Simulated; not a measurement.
SrHfN2 (ordering on rocksalt) under strain

SrHfN2, ordered on the rocksalt lattice (R-3m) with 4 atoms a cell, relaxed with r2SCAN. Space group R-3m (No. 166), trigonal; conventional cell a = 3.341 Å, c = 17.711 Å, 14.27 Å³ an atom. Around Sr lie 6 N at 2.63 Å; around Hf lie 6 N at 2.26 Å; around N lie 3 Hf at 2.26 Å and 3 Sr at 2.63 Å.

The axes x, y and z are those of this cell:
```xyz
4
Lattice="1.6706 0.9645 5.9038 -1.6706 0.9645 5.9038 0.0000 -1.9290 5.9038" Properties=species:S:1:pos:R:3 pbc="T T T"
Sr    1.6706    0.9645    5.9038
Hf    0.0000    0.0000    8.8556
N     0.0000    0.0000    4.1232
N     0.0000    0.0000   13.5880
```

Unstrained: r2SCAN gives an indirect gap of 0.632 eV, from Γ to F; the least direct gap is 1.232 eV at F. HSE06 gives an indirect gap of 1.187 eV, from Γ to F; the least direct gap is 1.850 eV at F. Meshes: r2SCAN 8×8×8, HSE06 6×6×6. Strains are changes of length per length. After each strain the atoms were relaxed again with r2SCAN within the symmetry that the strain leaves, so tilts or polar shifts that break it weren't tested; points keep the names that they have in the unstrained zone. Simulation only: spin-unpolarised, and no claim that this is the phase found in nature.

Changes of the least gap in eV (an overlap counts as a negative gap):
```
                                                      strain  volume change (%)  space group  r2SCAN   HSE06  energy rise, r2SCAN (meV/atom)
                            isotropic +4.0 % on every length              +12.5         R-3m  +0.160  +0.152                            94.5
                            isotropic -4.0 % on every length              -11.5         R-3m  -0.251  -0.256                           122.8
epitaxial +0.5 % in the xy plane, free normal strain -0.20 %               +0.8         R-3m  +0.033  +0.033                             0.9
epitaxial +1.0 % in the xy plane, free normal strain -0.39 %               +1.6         R-3m  +0.063  +0.063                             3.4
```

Isotropic +4.0 % on every length. HSE06: the gap goes from 1.187 to 1.339 eV (+0.152 eV); with r2SCAN the top three valence levels at Γ, grouped 2+1 from the top over 198 meV, become 2+1 over 239 meV. Stress change with r2SCAN, compression positive: xx -15.27, yy -15.27, zz -15.38 GPa. For HSE06, dE_g/d ln V = 1.3 eV over this step.

Isotropic -4.0 % on every length. HSE06: the gap goes from 1.187 to 0.931 eV (-0.256 eV); with r2SCAN the top three valence levels at Γ, grouped 2+1 from the top over 198 meV, become 2+1 over 142 meV. Stress change with r2SCAN, compression positive: xx +26.05, yy +26.05, zz +27.74 GPa. For HSE06, dE_g/d ln V = 2.1 eV over this step.

Epitaxial +0.5 % in the xy plane, free normal strain -0.20 %. HSE06: the gap goes from 1.187 to 1.220 eV (+0.033 eV); with r2SCAN the top three valence levels at Γ, grouped 2+1 from the top over 198 meV, become 2+1 over 169 meV. Stress change with r2SCAN, compression positive: xx -1.94, yy -1.94, zz 0.00 GPa.

Epitaxial +1.0 % in the xy plane, free normal strain -0.39 %. HSE06: the gap goes from 1.187 to 1.250 eV (+0.063 eV); with r2SCAN the top three valence levels at Γ, grouped 2+1 from the top over 198 meV, become 2+1 over 142 meV. Stress change with r2SCAN, compression positive: xx -3.80, yy -3.80, zz -0.01 GPa.

No spin-orbit coupling is included; it can move band edges with weight on the heavy atoms by tenths of an eV.

The splittings at Γ are without spin-orbit coupling, which regroups them where it is of like size or larger.

Wall time of the runs with 4 atoms in the input: r2SCAN single point (5 runs), 15 to 22 s each; HSE06 single point (5 runs), 5.5 to 6.2 min each. They ran on 2 threads (processor not recorded). Launch command: `dft run input.yaml --threads 2 --pin off --max-ram 2211MiB --backend cpu --events-out ev --progress --plain --runs-dir out`. Each time covers all that its run computed. The program was a development build.
